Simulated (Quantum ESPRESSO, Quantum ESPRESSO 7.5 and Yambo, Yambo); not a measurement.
# NaF (Villiaumite): Bethe-Salpeter spectra with Yambo

Aim: follow the lowest exciton of NaF (Villiaumite) as the mesh is refined.

Program: Quantum ESPRESSO 7.5 and Yambo 5.3.0. Level of theory: PBE and many-body steps on it, plane waves. Results are calculated unless marked as measured.

The database entry behind the starting cell differs from later determinations by our own check (0.1 to 0.3 % short, probably kX units), so it need not match the best structure at ambient conditions.

### Step 1. The starting structure

The structure is cubic, space group Fm-3m (No. 225). Conventional cell: a = 4.620 Å, b = 4.620 Å, c = 4.620 Å, α = 90.00°, β = 90.00°, γ = 90.00°. Nearest to Na lie 6 F at 2.31 Å. Nearest to F lie 6 Na at 2.31 Å. Farther neighbours and most contacts between anions are not listed.

Structure file:

```cif
data_structure
_symmetry_space_group_name_H-M 'P 1'
_symmetry_Int_Tables_number 1
_cell_length_a 3.2668
_cell_length_b 3.2668
_cell_length_c 3.2668
_cell_angle_alpha 60.000
_cell_angle_beta 60.000
_cell_angle_gamma 60.000
_cell_volume 24.65
loop_
_atom_site_label
_atom_site_type_symbol
_atom_site_fract_x
_atom_site_fract_y
_atom_site_fract_z
_atom_site_occupancy
Na1 Na 0.00000 0.00000 0.00000 1
F2 F 0.50000 0.50000 0.50000 1
```

The cell and positions come from the Crystallography Open Database and are kept as given unless a step says otherwise.

### Step 2. Empty states on the mesh, 6×6×6 mesh, 63 bands

This step: Quantum ESPRESSO 7.5; DFT, PBE, plane waves, norm-conserving pseudopotentials.

The sums over transitions need many empty states on a uniform mesh; this step solves for them.

Contents of pw.in:

```
&control
  calculation = 'nscf'
  prefix = 'x'
  outdir = 'o'
  pseudo_dir = 'pseudo'
/
&system
  ibrav = 0
  nat = 2
  ntyp = 2
  ecutwfc = 76.0
  nbnd = 63
  force_symmorphic = .true.
/
&electrons
  conv_thr = 1e-9
  electron_maxstep = 80
  diago_full_acc = .true.
  diago_thr_init = 5e-6
/
ATOMIC_SPECIES
  Na 22.99 Na.upf
  F 18.998 F.upf
CELL_PARAMETERS angstrom
  -0.0000000000 2.3100000000 2.3100000000
  2.3100000000 0.0000000000 2.3100000000
  2.3100000000 2.3100000000 0.0000000000
ATOMIC_POSITIONS crystal
  Na 0.0000000000 0.0000000000 0.0000000000
  F 0.5000000000 0.5000000000 0.5000000000
K_POINTS automatic
  6 6 6 0 0 0
```

The run is started by

```
$ OMP_NUM_THREADS=1 mpirun -n 4 pw.x -nk 4 -in pw.in > pw.out
```

What it wrote:

```text
Program PWSCF v.7.5 starts

     This program is part of the open-source Quantum ESPRESSO suite
     for quantum simulation of materials; please cite
         "P. Giannozzi et al., J. Phys.:Condens. Matter 21 395502 (2009);
         "P. Giannozzi et al., J. Phys.:Condens. Matter 29 465901 (2017);
         "P. Giannozzi et al., J. Chem. Phys. 152 154105 (2020);
     in publications or presentations arising from this work. More details at

     Atomic positions and unit cell read from directory:
     o/x.save/

     Message from routine setup:
[...]
71.4137  72.1123  72.5279  72.5279  72.8186  72.8186  77.0148  77.9730
    77.9730  80.7681  85.1747  85.1747  87.0377  89.9279  90.2977  90.2977
    90.7916  90.7916  91.8388  91.8716  91.8716  96.0685  97.0218

          k =-0.3536-0.3536 0.3536 (  1850 PWs)   bands (ev):

     [... further k-points ...]

     highest occupied, lowest unoccupied level (ev):     0.9991    7.3887

     XML data file, pseudopotentials, collected wavefunctions

=------------------------------------------------------------------------------=
   JOB DONE.
=------------------------------------------------------------------------------=
```

Wall time 3.5 s (4 MPI ranks of Arm Neoverse V1, shared host); peak memory 0.21 GiB; 14 s of CPU time.

This step gave:

| Property | Result |
| --- | --- |
| gap | 6.390 eV |
| k of the valence top | 0, 0, 0 |
| k of the conduction bottom | 0, 0, 0 |
| least direct gap | 6.390 eV |
| k points computed | 16 |
| lowest point of the top converged band, above the valence top | 92.0876 eV |

On this mesh the gap is 6.390 eV.

The density comes from a self-consistent run that is not shown.

### Step 3. Conversion and set-up

This step: Yambo 5.3.0; conversion and set-up on PBE, plane waves, norm-conserving pseudopotentials.

The states are converted to the many-body program's format and the q mesh is built.

The run is started by

```
$ (cd o/x.save; p2y > p2y.log; mv SAVE ../..); yambo > setup.log
```

What it wrote:

```text
 Yambo, version 5.3.0

 [02] CORE Variables Setup
 =========================

  [02.01] Unit cells
  ==================

  Cell kind             :  FCC
  Atoms in the cell     :  Na  F
  number of Na atoms    :  1
  number of F  atoms    :  1

  List of atomic masses
  Mass of Na    :  22.99000
  Mass of F     :  18.99800

  List of atomic coordinates    : [cc]
  Na1       :  0.000000  0.000000  0.000000  order 1
  F1       :  4.365267  4.365267  4.365267  order 2

  Alat factors          :  4.365267  4.365267  4.365267 [a.u.]
  Direct lattice volume :  166.3652 [a.u.]
[...]
Q [ 1]         [rlu]:  0.000000  0.000000  0.000000
 Q [ 2]         [rlu]:  0.23370E-16 -0.43854E-17  0.16667
 Q [ 3]         [rlu]:  0.46740E-16 -0.87708E-17  0.33333
[...]
Q [ 8]         [rlu]: -0.16938E-16  0.16667     -0.33333
 Q [ 9]         [rlu]:  0.47337E-16  0.16667     -0.16667
 Q [10]         [rlu]:  0.51449E-16  0.33333      0.33333
     [... 4 further rows ...]
 Q [15]         [rlu]:  0.166667  0.333333 -0.333333
 Q [16]         [rlu]:  0.166667 -0.500000 -0.333333

  [03.01] X indexes
  =================

   [03.01.01] Sigma indexes
   ========================

 [06] Game Over & Game summary
```

### Step 4. Screening and self-energy, 6×6×6 mesh, 63 bands, screening to 163.3 eV

G0W0 replaces the xc potential by the self-energy, built once from these orbitals. Only a window of levels is corrected, while the sums run over the empty bands that the input names.

This step: G0W0 on PBE, plane waves, norm-conserving pseudopotentials.

Contents of gw1.in:

```
HF_and_locXC
gw0
dyson
ppa
em1d
rim_cut
RandQpts= 1000000
RandGvec= 1 RL
EXXRLvcs= 76 Ry
VXCRLvcs= 304 Ry
Chimod= "HARTREE"
% BndsRnXp
 1 | 63 |
%
NGsBlkXp= 12 Ry
% LongDrXp
 1 | 1 | 1 |
%
% GbndRnge
 1 | 63 |
%
DysSolver= "n"
ExtendOut
PPAPntXp= 27.21138 eV
% QPkrange
 1 | 1 | 7 | 10 |
%
```

The run is started by

```
$ OMP_NUM_THREADS=1 mpirun -n 4 yambo -F gw1.in -J gw1 -C gw1 > gw1.log
```

What it wrote:

```text
 Yambo, version 5.3.0

 [02] CORE Variables Setup
 =========================

  [... cell, symmetries and grids as in the set-up ...]

  [02.05] Energies & Occupations
  ==============================

  [X] === General ===
  [X] Electronic Temperature                        :  0.000000  0.000000 [eV K]
  [X] Bosonic    Temperature                        :  0.000000  0.000000 [eV K]
  [X] Finite Temperature mode                       : no
  [X] El. density                                   :  0.64901E+24 [cm-3]
[...]
Sx RL components                                 :  1893

   QP @ state[ 1 ] K range                          :  1  1
   QP @ state[ 1 ] b range                          :   7  10
   GF energies kind                                 : Perdew, Burke & Ernzerhof(X)+Perdew, Burke & Ernzerhof(C)
   GF WF`s kind                                     : Perdew, Burke & Ernzerhof(X)+Perdew, Burke & Ernzerhof(C)
   Xs energies kind                                 : Perdew, Burke & Ernzerhof(X)+Perdew, Burke & Ernzerhof(C)
   Xs WF`s kind                                     : Perdew, Burke & Ernzerhof(X)+Perdew, Burke & Ernzerhof(C)

 [11] Game Over & Game summary
```

This step gave:

* G0W0 gap on the points computed: 10.39 eV
* starting gap on the mesh: 6.390 eV
* k of the valence top: 0, 0, 0
* k of the conduction bottom: 0, 0, 0
* least direct G0W0 gap on the computed points: 10.39 eV

The gap on the mesh goes from 6.39 eV to 10.39 eV, a correction of +4.00 eV.

The gap opens by 4.004 eV; the next steps shift the empty bands rigidly by 4.004 eV.

### Step 5. Empty states on the mesh, 6×6×6 mesh, 16 bands

This step: Quantum ESPRESSO 7.5; DFT, PBE, plane waves, norm-conserving pseudopotentials.

pw.in, as its differences from that of step 2:

```diff
@@ -11,3 +11,3 @@
   ecutwfc = 76.0
-  nbnd = 63
+  nbnd = 16
   force_symmorphic = .true.
```

The run is started by

```
$ OMP_NUM_THREADS=1 mpirun -n 4 pw.x -nk 4 -in pw.in > pw.out
```

What it wrote:

```text
[banner, memory and clock lines left out]
Program PWSCF v.7.5 starts

     Atomic positions and unit cell read from directory:
     o/x.save/

     Message from routine setup:
     using ibrav=0 with symmetry is DISCOURAGED, use correct ibrav instead

     G-vector sticks info

     bravais-lattice index     =            0
     lattice parameter (alat)  =       6.1734  a.u.
     unit-cell volume          =     166.3652 (a.u.)^3
     number of atoms/cell      =            2
     number of atomic types    =            2
     number of electrons       =        16.00
[...]
k = 0.1179 0.1179-0.1179 (  1874 PWs)   bands (ev):

   -46.0578 -18.4306 -17.9478 -17.9478 -17.5936   0.5144   0.9342   0.9342
     8.3163  17.6418  20.5541  20.5541  24.3812  24.3812  25.4144  28.5805

          k = 0.2357 0.2357-0.2357 (  1865 PWs)   bands (ev):

   -46.0510 -18.6968 -17.9539 -17.9539 -17.2601  -0.2613   0.8073   0.8073
    10.3080  15.1033  21.1551  21.1551  23.8994  23.8994  25.2764  29.3704

          k =-0.3536-0.3536 0.3536 (  1850 PWs)   bands (ev):

     [... further k-points ...]

     highest occupied, lowest unoccupied level (ev):     0.9991    7.3887

     XML data file, pseudopotentials, collected wavefunctions
```

It took 1.3 s on 4 MPI ranks; peak memory 0.05 GiB.

This step gave:

| Quantity | Value |
| --- | --- |
| gap | 6.390 eV |
| k of the valence top | 0, 0, 0 |
| k of the conduction bottom | 0, 0, 0 |
| least direct gap | 6.390 eV |
| k points computed | 16 |
| lowest point of the top converged band, above the valence top | 26.94 eV |

On this mesh the gap is 6.390 eV.

### Step 6. Conversion and set-up

This step: Yambo 5.3.0; conversion and set-up on PBE, plane waves, norm-conserving pseudopotentials.

The run is started by

```
$ (cd o/x.save; p2y > p2y.log; mv SAVE ../..); yambo > setup.log
```

What it wrote:

```text
 Yambo, version 5.3.0

 [02] CORE Variables Setup
 =========================

  [02.01] Unit cells
  ==================

  Cell kind             :  FCC
  Atoms in the cell     :  Na  F
  number of Na atoms    :  1
  number of F  atoms    :  1

  List of atomic masses
  Mass of Na    :  22.99000
  Mass of F     :  18.99800

  List of atomic coordinates    : [cc]
  Na1       :  0.000000  0.000000  0.000000  order 1
  F1       :  4.365267  4.365267  4.365267  order 2

  Alat factors          :  4.365267  4.365267  4.365267 [a.u.]
  Direct lattice volume :  166.3652 [a.u.]
[...]
Q [ 1]         [rlu]:  0.000000  0.000000  0.000000
 Q [ 2]         [rlu]:  0.23370E-16 -0.43854E-17  0.16667
 Q [ 3]         [rlu]:  0.46740E-16 -0.87708E-17  0.33333
[...]
Q [ 8]         [rlu]: -0.16938E-16  0.16667     -0.33333
 Q [ 9]         [rlu]:  0.47337E-16  0.16667     -0.16667
 Q [10]         [rlu]:  0.51449E-16  0.33333      0.33333
     [... 4 further rows ...]
 Q [15]         [rlu]:  0.166667  0.333333 -0.333333
 Q [16]         [rlu]:  0.166667 -0.500000 -0.333333

  [03.01] X indexes
  =================

   [03.01.01] Sigma indexes
   ========================

 [06] Game Over & Game summary
```

(Part 1 of 4 ends here.)

[Paths, hosts, dates, memory and timing lines, banners, echoed tables and standing remarks are left out of the program output.]

[Logs are printed without paths, hosts, clocks, repeated set-up lines and the standing remarks that a program may print on its own settings, such as how far it seeks lower states.]

[Runs of the session that timed out or met a known fault of the program may be left out.]

[Hosts, paths, dates, database ids (printed as entryN), source tags and the programs' standing remarks are cut or masked in the printed files.]
